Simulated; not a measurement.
A relaxed cell of Ca₃Yb is given with its symmetry left out. The cell was found from a structure generator's guess, not taken from experiment.

Computed with DFT PBE, scalar-relativistic, plane waves, PAW. Cutoff 420 eV, Γ-centred mesh, Gaussian smearing, no spin polarisation.

```xyz
4
Lattice="3.8520 0.0000 0.0000 -1.9260 3.3360 0.0000 0.0000 0.0000 12.7350" Properties=species:S:1:pos:R:3 pbc="T T T"
Ca    0.0000    0.0000    0.0000
Ca    1.9260    1.1120    9.5113
Ca    1.9260    1.1120    3.2237
Yb    0.0000    0.0000    6.3675
```

The zero of energy is the elements' standard structures at the same level; no fitted shifts are applied.

Q: Find its symmetry and describe it.

A: P-6m2 (No. 187), with Ca and Yb ordered on hcp sites. Conventional cell: a = 3.852 Å, c = 12.735 Å. Ca on a site of symmetry -6m2 is surrounded by 12 Ca at 3.85–3.92 Å; Ca on a site of symmetry 3m has 3 Yb at 3.85 Å and 9 Ca at 3.85–3.92 Å; Yb has 6 Ca at 3.85 Å and 6 Yb at 3.85 Å.

Q: How far does it lie from the elements in energy?

A: +0.02 eV/atom. The formation energy is too near zero to say whether this cell lies below the elements.

Q: Is it a metal?

A: Yes, bands cross the Fermi level on the 12×12×4 mesh.

Q: From what recipe could a structure generator have reached it?

A: One such recipe: species swapped into a database cell of MgCd3 (P-6m2, No. 187). Other recipes can lead to the same cell.

The last run used a 12×12×4 mesh (in the run's order of axes) for its 4-atom cell and Gaussian smearing of 0.10 eV. The k mesh leaves some 4 meV/atom of noise in the energy of each metallic cell. The 4f shell of Yb is treated without a Hubbard U. Trial moments died out on the coarse mesh, so the last step has no spin; another magnetic start might hold. A later test with randomly moved atoms came back to the same energy, though modes that don't fit the test's cell weren't probed.

Wall time of the runs with 4 atoms in the input, where recorded: PBE single point, 51 s; PBE cell relaxation (2 runs), 54 s to 1.8 min each. They ran on one thread of Arm Neoverse V2. Launch command: `dft run input.yaml --threads 1 --pin off --max-ram 2560MiB --backend cpu --events-out ev --progress --plain --runs-dir out`. Each time covers all that its run computed. The hosts were shared, and the program was a development build.
